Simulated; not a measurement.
**Computed properties of Ga₂AsN (ordering on wurtzite)**

All numbers come from an electronic-structure code. Note: simulated data, non-magnetic, for a generated structure that need not be the stable one.

Ga₂AsN, ordered on the wurtzite lattice (Pmn2_1) with 8 atoms a cell, relaxed with r2SCAN. The symmetry is Pmn2_1 (No. 31, orthorhombic); a = 3.550 Å, b = 6.331 Å, c = 5.819 Å in the conventional setting, 16.35 Å³ an atom. Around N lie 4 Ga at 1.96–2.10 Å; around As lie 4 Ga at 2.37–2.44 Å; around Ga lie 3 N at 2.04–2.10 Å and 1 As at 2.44 Å; around Ga lie 1 N at 1.96 Å and 3 As at 2.37 Å.

```
CELL_PARAMETERS angstrom
3.55016 0.00000 0.00000
0.00000 6.33122 0.00000
0.00000 0.00000 5.81902
ATOMIC_POSITIONS crystal
N 0.00000 0.93649 0.99008
As 0.50000 0.40333 0.00725
N 0.50000 0.06351 0.49008
As 0.00000 0.59667 0.50725
Ga 0.00000 0.94954 0.34042
Ga 0.50000 0.36439 0.41225
Ga 0.50000 0.05046 0.84042
Ga 0.00000 0.63561 0.91225
```

Gaps on the r2SCAN cell, each the least over its mesh and the special points:
```json
{"level": "PBE", "k mesh": "8×4×4", "gap (eV)": "none (overlap 0.31)", "kind": "–", "edges": "–", "least direct gap (eV)": "–"}
{"level": "PBE+SOC", "k mesh": "8×4×4", "gap (eV)": "none (overlap 0.29)", "kind": "–", "edges": "–", "least direct gap (eV)": "–"}
{"level": "r2SCAN", "k mesh": "8×4×4", "gap (eV)": "none (overlap 0.08)", "kind": "–", "edges": "–", "least direct gap (eV)": "–"}
```
All runs use a smearing of 0.02 eV.
Wave cutoffs: 420 eV, 500 eV (r2SCAN).
Points off the special ones are mesh points or PBE's searched band edges, reused at the other levels. Set aside, since their points miss a band edge that the other levels read or their mesh is too coarse: HSE06.

r2SCAN gives no gap: the lowest nominally empty band dips 0.08 eV below the top of the last filled one (its bottom at Z, the top at Y–Γ (0.20 of the way from Y)), so the cell is a metal or semimetal at this level. PBE+SOC gives no gap: the lowest nominally empty band dips 0.29 eV below the top of the last filled one (its bottom at Z, the top at Y–Γ (0.20 of the way from Y)), so the cell is a metal or semimetal at this level.

No level opens a gap, but no hybrid is among them, and semilocal functionals can close a real gap.

Only the levels marked +SOC include spin-orbit coupling.

Run times: 5 timed runs behind this (inputs of 8 atoms) needed 18 to 77 s of wall time each (median 53 s), on 4 threads of Arm Neoverse V2. For example: PBE band structure, 18 s; r2SCAN single point, 20 s; PBE relaxation, 53 s; r2SCAN relaxation, 68 s. Launch command: `dft run input.yaml --threads 4 --pin off --max-ram 6451MiB --backend cpu --events-out ev --progress --plain --runs-dir out`. The times give a sense of scale, and aren't a controlled comparison. The hosts were shared, so the times are rough. The program was a development build.
